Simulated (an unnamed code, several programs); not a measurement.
YSb in the zincblende structure, relaxed with PBE in the unnamed code (plane waves, PAW): the symmetry is F-43m (No. 216, cubic); a = 6.953 Å in the conventional setting, 42.02 Å³ an atom. Y is surrounded by 4 Sb at 3.01 Å; Sb is surrounded by 4 Y at 3.01 Å. The cell was then scaled with its shape and fractional coordinates held. Note: simulated data, non-magnetic, for a generated structure that need not be the stable one.

| V (Å³/atom) | E (meV/atom) |
| --- | --- |
| 39.498 | 18.98 |
| 42.020 | 0.00 |
| 43.280 | 4.46 |
| 44.541 | 16.54 |

Question: Pass a cubic E = c₀ + c₁u + c₂u² + c₃u³, with u = V − 42.335 Å³, through these points.

Answer: c₀ = 0.33, c₁ = +1.916, c₂ = 2.694, c₃ = -0.1051 (meV and Å³).

Question: Where is the minimum, and what bulk modulus follows?

Answer: dE/du = 0 at u = -0.348, so V₀ = 41.99 Å³. B = V₀ d²E/dV² = 41.99 × (2c₂ + 6c₃u) = 41.99 × 5.607 = 235 meV/Å³, and 1 meV/Å³ is 0.16022 GPa: 38 GPa. A third-order Birch-Murnaghan fit to all five points gives 41.98 Å³ and 37 GPa.

Question: Predict the energy and the pressure at the withheld volume, 40.759 Å³.

Answer: With u = -1.576: E ≈ 4.41 meV and P = −dE/dV ≈ +1.18 GPa. The run gives 4.38 meV and, from its stress, +1.17 GPa.

Time and hardware: 5 of the runs behind this (PBE single point; inputs of 2 atoms) needed 1.2 to 1.3 s of wall time each (median 1.3 s), on 2 threads of Arm Neoverse V1. Launch command: `dft run input.yaml --threads 2 --pin off --max-ram 2764MiB --backend cpu --events-out ev --progress --plain --runs-dir out`. The hosts were shared, and the unnamed code was a development build.
